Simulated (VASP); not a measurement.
CsH:

```
CELL_PARAMETERS angstrom
0.00000 3.49517 3.49517
3.49517 0.00000 3.49517
3.49517 3.49517 0.00000
ATOMIC_POSITIONS crystal
Cs 0.00000 0.00000 0.00000
H 0.25000 0.25000 0.25000
```

The cell was built by a generator and needn't be a form met in nature.

Base run:

```yaml
Program: VASP 6.6.1
Functional: HSE06
Potentials_or_basis: VASP PAW PBE potentials, release 64 (Cs_sv, H)
Cutoff: 520 eV
k_mesh: 4 × 4 × 4
Occupations: gaussian, width 0.01 eV
Spin: no spin polarisation
```

Its results: band gap on the k mesh 3.78 eV, indirect (least direct gap 3.81 eV); pressure 0.0 GPa.

Q: The run is repeated on the same cell with these changes: functional from HSE06 to PBE; further incar settings from ALGO = Normal; EDIFF = 1e-07; NBANDS = 12 to ALGO = Fast; EDIFF = 1e-06; NBANDS = 12. What comes out?

A: Band gap on the k mesh 2.87 eV, indirect (least direct gap 2.91 eV); pressure 0.0 GPa.

Caveats: spin-orbit coupling is left out, which moves the levels of the heavy elements; the PAW data sets were made with another functional, which shifts forces and pressure a little (some runs).

A k mesh can miss the band edges.

Wall time of the runs with 2 atoms in the input: PBE single point, 10 s; HSE06 single point, 4.1 min. They ran on one MPI rank of Intel Xeon Platinum 8488C (Sapphire Rapids). Launch command: `mpirun -np 1 vasp_std > vasp.out`. Each time covers all that its run computed. The hosts were shared with other jobs, which can slow a run.
